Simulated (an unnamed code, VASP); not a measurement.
# Co (twin(10-12) boundary in hcp Co) in two plane-wave programs, part 2 of 3

One calculation is typed for both programs; each brings its own data sets. How far apart do they land? Of the first pair: The structure shown is the start of the unnamed-code relaxation below; VASP solves that cell, so the two are compared at the walk's first step.

VASP 6.6.1 and the unnamed code.

So far: Set-up; the unnamed code: relaxation, PBE.

### 3. VASP: single point, PBE, start cell, pair 1

Level of this step: PBE, spin-polarised from a ferromagnetic start; plane waves and PAW (Co) (VASP).

The same cell, functional, mesh and smearing now go to VASP, with its own data sets.

Lines of VASP's logs that name or quote its potential files are left out.

The input, INCAR:

```
SYSTEM = Co
PREC = Accurate
ENCUT = 520
EDIFF = 1E-06
NELM = 200
ISMEAR = -1
SIGMA = 0.1
LREAL = .FALSE.
ALGO = Normal
GGA = PE
NBANDS = 167
ISPIN = 2
MAGMOM = 1.88 1.83 1.78 1.72 1.66 1.7 1.68 1.64 1.68 1.77 1.69 1.66 1.7 1.77 1.68 1.64 1.68 1.68 1.67 1.67 1.67 1.69 1.66 1.72 1.76 1.79 1.82
LASPH = .TRUE.
LMAXMIX = 4
LORBIT = 11
LWAVE = .FALSE.
LCHARG = .FALSE.
ISIF = 2
GGA_COMPAT = .FALSE.
KPAR = 4
```

The input, POSCAR:

```
Co
1.0
    5.9626723849      0.0000000000      0.0000000000
    0.0000000000      2.5054000000      0.0000000000
    0.0000000000      0.0000000000     31.0405846678
Co
27
Direct
    0.0741387370      0.4166667997      0.1610794401
    0.3975869957      0.9166667997      0.1930385353
    0.8093111089      0.9166667997      0.2090180990
    0.1327592645      0.4166667997      0.2409771942
    0.5444832099      0.4166667997      0.2569567579
    0.8679314686      0.9166667997      0.2889158531
    0.2796554787      0.9166667997      0.3048954168
    0.6031037374      0.4166667997      0.3368545120
    0.0148277474      0.4166667997      0.3528340435
    0.3382758384      0.9166667997      0.3847931709
    0.7499999516      0.9166667997      0.4007727024
    0.0734481071      0.4166667997      0.4327317975
    0.7499999516      0.9166667997      0.4711341025
    0.3382758384      0.9166667997      0.4871136340
    0.0148277474      0.4166667997      0.5190727614
    0.6031037374      0.4166667997      0.5350522929
    0.2796554787      0.9166667997      0.5670113881
    0.8679314686      0.9166667997      0.5829909518
    0.5444832099      0.4166667997      0.6149500470
    0.1327592645      0.4166667997      0.6309296107
    0.8093111089      0.9166667997      0.6628887059
    0.3975869957      0.9166667997      0.6788682696
    0.0741387370      0.4166667997      0.7108273648
    0.6624147270      0.4166667997      0.7268069285
    0.3389666360      0.9166667997      0.7587660236
    0.9272424583      0.9166667997      0.7747455551
    0.6037943673      0.4166667997      0.8067046825
```

The input, KPOINTS:

```
Automatic mesh
0
Gamma
4 9 1
0 0 0
```

Potentials, in the order of the species: Co (PBE family, release 64).

Launch:

```console
$ mpirun -np 4 vasp_std
```

Numbers of over 12 decimals in the logs are rounded to 6 here.

The program printed:

```text
[banner, memory and clock lines left out]
running    4 mpi-ranks, on    1 nodes
 distrk:  each k-point on    1 cores,    4 groups
 distr:  one band on    1 cores,    1 groups

 POSCAR found type information on POSCAR Co
 POSCAR found :  1 types and      27 ions
|                                                                             |
|               ----> ADVICE to this user running VASP <----                  |
|                                                                             |
|     You have a (more or less) 'large supercell' and for larger cells it     |
|     might be more efficient to use real-space projection operators.         |
|     Therefore, try LREAL= Auto in the INCAR file.                           |
|     Mind: For very accurate calculation, you might also keep the            |
|     reciprocal projection scheme (i.e. LREAL=.FALSE.).                      |
|                                                                             |

 LDA part: xc-table for (Slater+PW92), standard interpolation
 POSCAR, INCAR and KPOINTS ok, starting setup
 FFT: planning ... GRIDC
 FFT: planning ... GRID_SOFT
 FFT: planning ... GRID
 WAVECAR not read
 entering main loop
       N       E                     dE             d eps       ncg     rms          rms(c)
DAV:   1     0.205225562206E+04    0.20523E+04   -0.10419E+05 10044   0.178E+03
DAV:   2     0.142882403747E+02   -0.20380E+04   -0.19348E+04 10020   0.381E+02
DAV:   3    -0.202633857202E+03   -0.21692E+03   -0.17729E+03 10132   0.166E+02
DAV:   4    -0.212085273893E+03   -0.94514E+01   -0.90825E+01 10635   0.374E+01
DAV:   5    -0.212274349534E+03   -0.18908E+00   -0.18873E+00 11520   0.454E+00    0.526E+01
DAV:   6    -0.399330839890E+03   -0.18706E+03   -0.33592E+02 14474   0.253E+02    0.143E+02
DAV:   7    -0.355494225306E+03    0.43837E+02   -0.41024E+02 16423   0.155E+02    0.138E+02
DAV:   8    -0.589832569207E+03   -0.23434E+03   -0.68556E+02 18680   0.210E+02    0.173E+02
DAV:   9    -0.204615175162E+03    0.38522E+03   -0.52803E+02 15324   0.865E+01    0.791E+01
DAV:  10    -0.288461333822E+03   -0.83846E+02   -0.23756E+02 14961   0.153E+02    0.110E+02
DAV:  11    -0.259199609237E+03    0.29262E+02   -0.11147E+02 12202   0.118E+02    0.108E+02
DAV:  12    -0.220081376247E+03    0.39118E+02   -0.77400E+01 12035   0.819E+01    0.817E+01
DAV:  13    -0.214973288395E+03    0.51081E+01   -0.56884E+01 11640   0.771E+01    0.761E+01
DAV:  14    -0.196151972106E+03    0.18821E+02   -0.51465E+01 12000   0.601E+01    0.667E+01
[...]
DAV:  87    -0.183892817884E+03   -0.13045E-04   -0.56619E-07  5964   0.703E-03    0.465E-03
DAV:  88    -0.183892835293E+03   -0.17409E-04   -0.76836E-07  6407   0.517E-03    0.373E-03
DAV:  89    -0.183892844296E+03   -0.90032E-05   -0.36724E-07  6057   0.397E-03    0.198E-03
DAV:  90    -0.183892850910E+03   -0.66141E-05   -0.31286E-07  6041   0.286E-03    0.143E-03
DAV:  91    -0.183892854535E+03   -0.36248E-05   -0.14899E-07  5866   0.171E-03    0.131E-03
DAV:  92    -0.183892857091E+03   -0.25559E-05   -0.10888E-07  5807   0.162E-03    0.125E-03
DAV:  93    -0.183892860336E+03   -0.32445E-05   -0.24362E-07  6044   0.123E-03    0.878E-04
DAV:  94    -0.183892861219E+03   -0.88327E-06   -0.62083E-08  5892   0.742E-04
   1 F= -.18389286E+03 E0= -.18339940E+03  d E =-.986930E+00  mag=    44.6683
```

Hardware: 4 MPI ranks of Intel Xeon Platinum 8488C (Sapphire Rapids), shared host.

OUTCAR, selected parts (step 3):

```text
ion  position               nearest neighbor table
   1  0.074  0.417  0.161-   4 2.50   2 2.50   2 2.50   3 2.51   3 2.51
   2  0.398  0.917  0.193-   5 2.50   5 2.50   3 2.50   1 2.50   1 2.50   4 2.51   4 2.51
   3  0.809  0.917  0.209-   6 2.50   4 2.50   4 2.50   2 2.50   1 2.51   1 2.51   5 2.51   5 2.51

  LATTYP: Found a simple orthorhombic cell.
 ALAT       =     2.5054000000
 B/A-ratio  =     2.3799283088
 C/A-ratio  =    12.3894726063

 Subroutine GETGRP returns: Found  2 space group operations
 (whereof  1 operations were pure point group operations)

The static configuration has the point symmetry C_1 .
 The point group associated with its full space group is C_1h.

 Found     15 irreducible k-points:

   k-points           NKPTS =     15   k-points in BZ     NKDIM =     15   number of bands    NBANDS=    167

   dimension x,y,z NGX =    48 NGY =   20 NGZ =  240
   dimension x,y,z NGXF=    96 NGYF=   40 NGZF=  480

   ENCUT  =  520.0 eV  38.22 Ry    6.18 a.u.  11.09  4.66 57.71*2*pi/ulx,y,z

   NELECT =     243.0000    total number of electrons

 k-points in reciprocal lattice and weights: Automatic mesh
   0.00000000  0.00000000  0.00000000       0.028
   0.25000000  0.00000000  0.00000000       0.056
   0.50000000  0.00000000  0.00000000       0.028
   0.00000000  0.11111111  0.00000000       0.056
   0.25000000  0.11111111  0.00000000       0.111
   0.50000000  0.11111111  0.00000000       0.056
   0.00000000  0.22222222  0.00000000       0.056
   0.25000000  0.22222222  0.00000000       0.111
   0.50000000  0.22222222  0.00000000       0.056
[...]
0.25000000  0.44444444  0.00000000       0.111
   0.50000000  0.44444444  0.00000000       0.056

 average (electrostatic) potential at core
       1 -83.4960       2 -83.5842       3 -83.6137       4 -83.6327       5 -83.6029
       6 -83.6147       7 -83.6143       8 -83.5723       9 -83.5919      10 -83.6249
      11 -83.6284      12 -83.6011      13 -83.6424      14 -83.6261      15 -83.5895
      16 -83.5665      17 -83.6043      18 -83.6068      19 -83.5883      20 -83.5899
      21 -83.6008      22 -83.6060      23 -83.6044      24 -83.6351      25 -83.6132
      26 -83.5835      27 -83.4954

 E-fermi :   4.9587

 spin component 1
 k-point     1 :       0.0000    0.0000    0.0000
  band No.  band energies     occupation
    ...
    149       4.6299      0.96398
    150       4.7588      0.88061
    151       4.8576      0.73310
    152       4.9202      0.59495
    153       4.9404      0.54547
    154       5.0425      0.30193
    155       5.1542      0.12399
    156       5.6687      0.00082
    157       5.7361      0.00042
    158       5.8300      0.00016
    ...

 k-point     2 :       0.2500    0.0000    0.0000
  band No.  band energies     occupation
    ...
    147       4.2742      0.99894
    148       4.3015      0.99860
    149       4.3152      0.99840
    150       4.8580      0.73224
    151       4.9484      0.52568
    152       5.3001      0.03186
    153       5.4879      0.00500
    154       5.5870      0.00186
    155       5.7220      0.00048
    156       6.1053      0.00001
    ...

 k-point     3 :       0.5000    0.0000    0.0000
  band No.  band energies     occupation
    ...
    147       4.2556      0.99912
    148       4.2603      0.99907
    149       4.2837      0.99883
    150       4.5729      0.97932
    151       4.5907      0.97540
    152       5.2454      0.05379
    153       5.4686      0.00606
    154       5.8331      0.00016
    155       6.0262      0.00002
    156       6.6844      0.00000
    ...

 k-point     4 :       0.0000    0.1111    0.0000
  band No.  band energies     occupation
    ...
    143       4.3903      0.99661
    144       4.4899      0.99088
    145       4.5898      0.97561
    146       4.6618      0.95114
    147       4.6880      0.93738
    148       4.9596      0.49755
    149       5.0051      0.38601
    150       5.0869      0.21719
    151       5.2776      0.03956
    152       5.4239      0.00945
    ...

 k-point     5 :       0.2500    0.1111    0.0000
  band No.  band energies     occupation
    ...
    145       4.2934      0.99871
    146       4.3716      0.99719
    147       4.5060      0.98930
    148       4.7014      0.92904
    149       4.8809      0.68522
    150       5.3563      0.01840
    151       5.4642      0.00633
    152       5.9435      0.00005
    153       6.0772      0.00001
    154       6.1491      0.00001
    ...

 k-point     6 :       0.5000    0.1111    0.0000
  band No.  band energies     occupation
    ...
    145       4.2645      0.99903
    146       4.2912      0.99874
    147       4.3194      0.99833
    148       4.6660      0.94913
    149       4.6962      0.93239
    150       5.1975      0.08408
    151       5.2438      0.05462
    152       5.8515      0.00013
    153       6.0410      0.00002
    154       6.6174      0.00000
    ...

  Total      -17.2352024    -16.2535863    -14.1170805      0.0000000      0.0000000      0.2195620
  in kB      -59.5496285    -56.1580307    -48.7761549      0.0000000      0.0000000      0.7586123
  external PRESSURE =     -54.8279380 kB  Pullay stress =       0.0000000 kB

  energy-cutoff  :      520.00
  volume of cell :      463.71
      direct lattice vectors                 reciprocal lattice vectors
     5.962672385  0.000000000  0.000000000     0.167710036  0.000000000  0.000000000
     0.000000000  2.505400000  0.000000000     0.000000000  0.399137862  0.000000000
     0.000000000  0.000000000 31.040584668     0.000000000  0.000000000  0.032215888

 POSITION                                       TOTAL-FORCE (eV/Angst)
 -----------------------------------------------------------------------------------
      0.44206      1.04392      5.00000         0.164878      0.000000      0.995236
      2.37068      2.29662      5.99203        -0.116655      0.000000      0.195252
      4.82566      2.29662      6.48804         0.084495      0.000000     -0.238279
      0.79160      1.04392      7.48007        -0.022805      0.000000     -0.344540
      3.24657      1.04392      7.97609         0.007178      0.000000     -0.057407
      5.17519      2.29662      8.96812        -0.052992      0.000000     -0.080325
      1.66749      2.29662      9.46413         0.096899      0.000000      0.121406
      3.59611      1.04392     10.45616        -0.113745      0.000000     -0.075448
      0.08841      1.04392     10.95218         0.068065      0.000000      0.130574
      2.01703      2.29662     11.94421        -0.086964      0.000000      0.412137
      4.47200      2.29662     12.44022        -0.181434      0.000000     -1.072099
      0.43795      1.04392     13.43225         0.317242      0.000000      0.557051
      4.47200      2.29662     14.62428        -0.036779      0.000000      1.012749
      2.01703      2.29662     15.12029        -0.226475      0.000000     -0.617496
      0.08841      1.04392     16.11232         0.060106      0.000000     -0.291398
      3.59611      1.04392     16.60834        -0.142612      0.000000      0.028283
      1.66749      2.29662     17.60036         0.077911      0.000000     -0.140016
      5.17519      2.29662     18.09638         0.010581      0.000000     -0.041279
      3.24657      1.04392     19.08841        -0.023553      0.000000     -0.012853
      0.79160      1.04392     19.58442        -0.008778      0.000000      0.020162
      4.82566      2.29662     20.57645         0.035458      0.000000     -0.018785
      2.37068      2.29662     21.07247        -0.039708      0.000000      0.095702
      0.44206      1.04392     22.06450         0.017288      0.000000      0.051569
      3.94976      1.04392     22.56051        -0.009710      0.000000      0.317280
      2.02115      2.29662     23.55254         0.079096      0.000000      0.237746
      5.52884      2.29662     24.04855        -0.119094      0.000000     -0.196817
      3.60023      1.04392     25.04058         0.162109      0.000000     -0.988404
 -----------------------------------------------------------------------------------
    total drift:                                0.000216      0.000845     -0.000923

  FREE ENERGIE OF THE ION-ELECTRON SYSTEM (eV)
  ---------------------------------------------------
  free  energy   TOTEN  =      -183.8928612188 eV

  energy  without entropy=     -182.9059312309  energy(sigma->0) =     -183.39939622

 total charge
# of ion       s       p       d       tot
------------------------------------------
    1        0.465   0.291   7.232   7.987
    2        0.461   0.386   7.220   8.067
    3        0.468   0.431   7.220   8.120
    4        0.473   0.493   7.255   8.222
    5        0.480   0.497   7.253   8.230
    6        0.477   0.499   7.250   8.226
    7        0.477   0.500   7.249   8.226
    8        0.480   0.499   7.254   8.234
    9        0.475   0.496   7.256   8.227
   10        0.463   0.434   7.220   8.116
   11        0.489   0.470   7.266   8.226
   12        0.463   0.454   7.221   8.139
   13        0.483   0.457   7.256   8.196
   14        0.454   0.414   7.210   8.077
   15        0.471   0.483   7.246   8.200
   16        0.480   0.498   7.256   8.234
   17        0.477   0.499   7.250   8.226
   18        0.478   0.500   7.248   8.226
   19        0.478   0.499   7.250   8.228
   20        0.477   0.499   7.251   8.228
   21        0.478   0.500   7.249   8.227
   22        0.477   0.498   7.251   8.227
   23        0.480   0.497   7.252   8.229
   24        0.473   0.493   7.255   8.221
   25        0.468   0.431   7.221   8.120
   26        0.461   0.386   7.220   8.067
   27        0.465   0.291   7.232   7.987
--------------------------------------------------
tot         12.770  12.399 195.545 220.713

 magnetization (x)
# of ion       s       p       d       tot
------------------------------------------
    1       -0.002  -0.021   1.861   1.838
    2       -0.008  -0.038   1.824   1.778
    3       -0.012  -0.046   1.787   1.729
    4       -0.015  -0.053   1.725   1.656
    5       -0.015  -0.051   1.675   1.610
    6       -0.014  -0.053   1.709   1.642
    7       -0.014  -0.053   1.701   1.634
    8       -0.015  -0.053   1.666   1.599
    9       -0.014  -0.052   1.690   1.625
   10       -0.012  -0.043   1.787   1.732
   11       -0.011  -0.043   1.717   1.663
   12       -0.013  -0.050   1.735   1.672
   13       -0.011  -0.041   1.745   1.693
   14       -0.012  -0.041   1.819   1.766
   15       -0.015  -0.050   1.707   1.642
   16       -0.014  -0.053   1.663   1.596
   17       -0.014  -0.053   1.696   1.630
   18       -0.015  -0.054   1.701   1.631
   19       -0.014  -0.055   1.696   1.627
   20       -0.015  -0.054   1.690   1.621
   21       -0.014  -0.054   1.695   1.626
   22       -0.014  -0.054   1.704   1.636
   23       -0.015  -0.051   1.674   1.608
   24       -0.015  -0.054   1.728   1.658
   25       -0.012  -0.046   1.785   1.727
   26       -0.008  -0.039   1.824   1.778
   27       -0.002  -0.021   1.862   1.839
--------------------------------------------------
tot         -0.337  -1.276  46.867  45.254

[... 6 further parts left out ...]
```

### 4. Side by side

Known differences besides the potentials themselves: VASP starts from the moments at which the unnamed code ended; the data sets hold 459 valence electrons in the unnamed code (on its PAW soft_1 files) and 243 in VASP; the cutoff is 420 eV in the unnamed code and 520 eV in VASP. Total energies have different zeros and are not compared.

Forces on 9 of the 27 atoms, those with the largest forces and the largest differences (eV/Å; atoms numbered as in POSCAR):

```csv
atom,"unnamed code x, y, z","VASP x, y, z"
Co1,"0.165, 0.000, 0.985","0.165, 0.000, 0.995"
Co3,"0.073, 0.000, -0.267","0.084, 0.000, -0.238"
Co10,"-0.082, 0.000, 0.437","-0.087, 0.000, 0.412"
Co11,"-0.189, 0.000, -1.099","-0.181, 0.000, -1.072"
Co12,"0.332, 0.000, 0.579","0.317, 0.000, 0.557"
Co13,"-0.040, 0.000, 1.036","-0.037, 0.000, 1.013"
Co14,"-0.230, 0.000, -0.650","-0.226, 0.000, -0.617"
Co25,"0.067, 0.000, 0.266","0.079, 0.000, 0.238"
Co27,"0.163, 0.000, -0.977","0.162, 0.000, -0.988"
```

The forces differ by 9.4 meV/Å r.m.s., which is 3.5 % of the r.m.s. force of 0.271 eV/Å (both taken over all components). Moments aren't recorded for both runs of this pair, so they may hold unlike magnetic states.

### 5. The unnamed code: relaxation, PBE

This run makes the geometry at which the two programs are then compared.

The structure compared here is the end of the unnamed-code relaxation.

This is the run of step 2 again, met here at its other cell.

[end of part 2 of 3]

[Lines on the potential files, build, host, timing and source positions are cut from VASP's logs without a mark.]

[Logs are printed without paths, hosts, clocks, repeated set-up lines and the standing remarks that a program may print on its own settings, such as how far it seeks lower states.]

[Hosts, paths, dates, database ids (printed as entryN), source tags and the programs' standing remarks are cut or masked in the printed files.]

[VASP runs that did not converge can be left out without a line of their own.]
